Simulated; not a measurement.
Input, command and steps of a relaxation.

```yaml
crystal:
  lattice:
    - [0.0, 3.5485080943, 3.5485080943]
    - [3.5485080943, 0.0, 3.5485080943]
    - [3.5485080943, 3.5485080943, 0.0]
  atoms:
    - { symbol: Ba, position: [0.75, 0.75, 0.75] }
    - { symbol: B, position: [0.8448322491, 0.1551677509, 0.1551677509] }
    - { symbol: B, position: [0.1551677509, 0.8448322491, 0.8448322491] }
    - { symbol: B, position: [0.1551677509, 0.8448322491, 0.1551677509] }
    - { symbol: B, position: [0.8448322491, 0.1551677509, 0.8448322491] }
    - { symbol: B, position: [0.1551677509, 0.1551677509, 0.8448322491] }
    - { symbol: B, position: [0.8448322491, 0.8448322491, 0.1551677509] }
basis:
  ecutwfc: 420
kpoints:
  mp_grid: { grid: [4, 4, 4] }
hamiltonian:
  xc: pbe
scf:
  occupations: { method: gaussian, width: 0.1 }
  lower_state_search: "off"
output:
  forces: true
  stress: true
  eigenvalues: true
relax:
  adjacent_minimum: "off"
  f_tol: 0.04
  max_steps: 70
  cell: { stress_tol: 0.4 }
```

```bash
dft run input.yaml --threads 1 --pin off --max-ram 2560MiB --backend cpu --events-out ev --progress --plain --runs-dir out
```

Computed with DFT PBE, scalar-relativistic, plane waves, PAW.

Of 10 frames 10 are shown, positions in Å and forces in eV/Å; the SCF threshold varies from step to step. Steps run on the plane waves of an earlier cell, with a Pulay correction in the pressure. The basis is chosen afresh for the last frame, the zero of the energies, and at times for earlier ones too; energy and pressure step there, also at an unchanged geometry. Here that happened at step 8 (-39 meV/atom, 1.4 GPa); the frames before carry an error of that size.

```xyz
7
Lattice="0.0000 3.5485 3.5485 3.5485 0.0000 3.5485 3.5485 3.5485 0.0000" Properties=species:S:1:pos:R:3:forces:R:3 pbc="T T T" step=1 free_energy_over_end_meV_per_atom=812.65 pressure_GPa=50.93
Ba    5.3228    5.3228    5.3228    0.0000    0.0000    0.0000
B     1.1012    3.5485    3.5485    5.6200    0.0000    0.0000
B     5.9958    3.5485    3.5485   -5.6200    0.0000    0.0000
B     3.5485    1.1012    3.5485    0.0000    5.6200    0.0000
B     3.5485    5.9958    3.5485    0.0000   -5.6200    0.0000
B     3.5485    3.5485    1.1012    0.0000    0.0000    5.6200
B     3.5485    3.5485    5.9958    0.0000    0.0000   -5.6200
7
Lattice="0.0000 3.7214 3.7214 3.7214 0.0000 3.7214 3.7214 3.7214 0.0000" Properties=species:S:1:pos:R:3:forces:R:3 pbc="T T T" step=2 free_energy_over_end_meV_per_atom=405.66 pressure_GPa=29.00
Ba    5.5821    5.5821    5.5821    0.0000    0.0000    0.0000
B     1.1370    3.7214    3.7214    3.5696    0.0000    0.0000
B     6.3058    3.7214    3.7214   -3.5696    0.0000    0.0000
B     3.7214    1.1370    3.7214    0.0000    3.5696    0.0000
B     3.7214    6.3058    3.7214    0.0000   -3.5696    0.0000
B     3.7214    3.7214    1.1370    0.0000    0.0000    3.5696
B     3.7214    3.7214    6.3058    0.0000    0.0000   -3.5696
7
Lattice="0.0000 3.8974 3.8974 3.8974 0.0000 3.8974 3.8974 3.8974 0.0000" Properties=species:S:1:pos:R:3:forces:R:3 pbc="T T T" step=3 free_energy_over_end_meV_per_atom=137.68 pressure_GPa=10.69
Ba    5.8461    5.8461    5.8461    0.0000    0.0000    0.0000
B     1.1966    3.8974    3.8974    0.6983    0.0000    0.0000
B     6.5982    3.8974    3.8974   -0.6983    0.0000    0.0000
B     3.8974    1.1966    3.8974    0.0000    0.6983    0.0000
B     3.8974    6.5982    3.8974    0.0000   -0.6983    0.0000
B     3.8974    3.8974    1.1966    0.0000    0.0000    0.6983
B     3.8974    3.8974    6.5982    0.0000    0.0000   -0.6983
7
Lattice="0.0000 4.0745 4.0745 4.0745 0.0000 4.0745 4.0745 4.0745 0.0000" Properties=species:S:1:pos:R:3:forces:R:3 pbc="T T T" step=4 free_energy_over_end_meV_per_atom=53.85 pressure_GPa=2.68
Ba    6.1118    6.1118    6.1118    0.0000    0.0000    0.0000
B     1.2193    4.0745    4.0745    0.0571    0.0000    0.0000
B     6.9298    4.0745    4.0745   -0.0571    0.0000    0.0000
B     4.0745    1.2193    4.0745    0.0000    0.0571    0.0000
B     4.0745    6.9298    4.0745    0.0000   -0.0571    0.0000
B     4.0745    4.0745    1.2193    0.0000    0.0000    0.0571
B     4.0745    4.0745    6.9298    0.0000    0.0000   -0.0571
7
Lattice="0.0000 4.1956 4.1956 4.1956 0.0000 4.1956 4.1956 4.1956 0.0000" Properties=species:S:1:pos:R:3:forces:R:3 pbc="T T T" step=5 free_energy_over_end_meV_per_atom=43.60 pressure_GPa=-0.10
Ba    6.2934    6.2934    6.2934    0.0000    0.0000    0.0000
B     1.2238    4.1956    4.1956    0.0764    0.0000    0.0000
B     7.1674    4.1956    4.1956   -0.0764    0.0000    0.0000
B     4.1956    1.2238    4.1956    0.0000    0.0764    0.0000
B     4.1956    7.1674    4.1956    0.0000   -0.0764    0.0000
B     4.1956    4.1956    1.2238    0.0000    0.0000    0.0764
B     4.1956    4.1956    7.1674    0.0000    0.0000   -0.0764
7
Lattice="0.0000 4.1801 4.1801 4.1801 0.0000 4.1801 4.1801 4.1801 0.0000" Properties=species:S:1:pos:R:3:forces:R:3 pbc="T T T" step=6 free_energy_over_end_meV_per_atom=43.25 pressure_GPa=-0.10
Ba    6.2702    6.2702    6.2702    0.0000    0.0000    0.0000
B     1.2266    4.1801    4.1801   -0.0568    0.0000    0.0000
B     7.1336    4.1801    4.1801    0.0568    0.0000    0.0000
B     4.1801    1.2266    4.1801    0.0000   -0.0568    0.0000
B     4.1801    7.1336    4.1801    0.0000    0.0568    0.0000
B     4.1801    4.1801    1.2266    0.0000    0.0000   -0.0568
B     4.1801    4.1801    7.1336    0.0000    0.0000    0.0568
7
Lattice="0.0000 4.1818 4.1818 4.1818 0.0000 4.1818 4.1818 4.1818 0.0000" Properties=species:S:1:pos:R:3:forces:R:3 pbc="T T T" step=7 free_energy_over_end_meV_per_atom=43.23 pressure_GPa=0.00
Ba    6.2728    6.2728    6.2728    0.0000    0.0000    0.0000
B     1.2252    4.1818    4.1818   -0.0005    0.0000    0.0000
B     7.1385    4.1818    4.1818    0.0005    0.0000    0.0000
B     4.1818    1.2252    4.1818    0.0000   -0.0005    0.0000
B     4.1818    7.1385    4.1818    0.0000    0.0005    0.0000
B     4.1818    4.1818    1.2252    0.0000    0.0000   -0.0005
B     4.1818    4.1818    7.1385    0.0000    0.0000    0.0005
7
Lattice="0.0000 4.1818 4.1818 4.1818 0.0000 4.1818 4.1818 4.1818 0.0000" Properties=species:S:1:pos:R:3:forces:R:3 pbc="T T T" step=8 free_energy_over_end_meV_per_atom=4.69 pressure_GPa=1.38
Ba    6.2728    6.2728    6.2728    0.0000    0.0000    0.0000
B     1.2252    4.1818    4.1818    0.0389    0.0000    0.0000
B     7.1385    4.1818    4.1818   -0.0389    0.0000    0.0000
B     4.1818    1.2252    4.1818    0.0000    0.0389    0.0000
B     4.1818    7.1385    4.1818    0.0000   -0.0389    0.0000
B     4.1818    4.1818    1.2252    0.0000    0.0000    0.0389
B     4.1818    4.1818    7.1385    0.0000    0.0000   -0.0389
7
Lattice="0.0000 4.2477 4.2477 4.2477 0.0000 4.2477 4.2477 4.2477 0.0000" Properties=species:S:1:pos:R:3:forces:R:3 pbc="T T T" step=9 free_energy_over_end_meV_per_atom=0.76 pressure_GPa=0.29
Ba    6.3716    6.3716    6.3716    0.0000    0.0000    0.0000
B     1.2286    4.2477    4.2477    0.0206    0.0000    0.0000
B     7.2669    4.2477    4.2477   -0.0206    0.0000    0.0000
B     4.2477    1.2286    4.2477    0.0000    0.0206    0.0000
B     4.2477    7.2669    4.2477    0.0000   -0.0206    0.0000
B     4.2477    4.2477    1.2286    0.0000    0.0000    0.0206
B     4.2477    4.2477    7.2669    0.0000    0.0000   -0.0206
7
Lattice="0.0000 4.2477 4.2477 4.2477 0.0000 4.2477 4.2477 4.2477 0.0000" Properties=species:S:1:pos:R:3:forces:R:3 pbc="T T T" step=10 free_energy_over_end_meV_per_atom=0.00 pressure_GPa=0.28
Ba    6.3716    6.3716    6.3716    0.0000    0.0000    0.0000
B     1.2286    4.2477    4.2477    0.0186    0.0000    0.0000
B     7.2669    4.2477    4.2477   -0.0186    0.0000    0.0000
B     4.2477    1.2286    4.2477    0.0000    0.0186    0.0000
B     4.2477    7.2669    4.2477    0.0000   -0.0186    0.0000
B     4.2477    4.2477    1.2286    0.0000    0.0000    0.0186
B     4.2477    4.2477    7.2669    0.0000    0.0000   -0.0186
```

The start is a random arrangement. The cell swells from 12.8 to 21.9 Å³ an atom, so the end can be far from any stable crystal. At the end the space group is F-43m (tolerance 0.05 Å).

It took 21 s on 1 thread of Intel(R) Xeon(R) Platinum 8375C CPU @ 2.90GHz (Ice Lake) (shared host), peak memory 0.43 GiB.

The k mesh is coarse.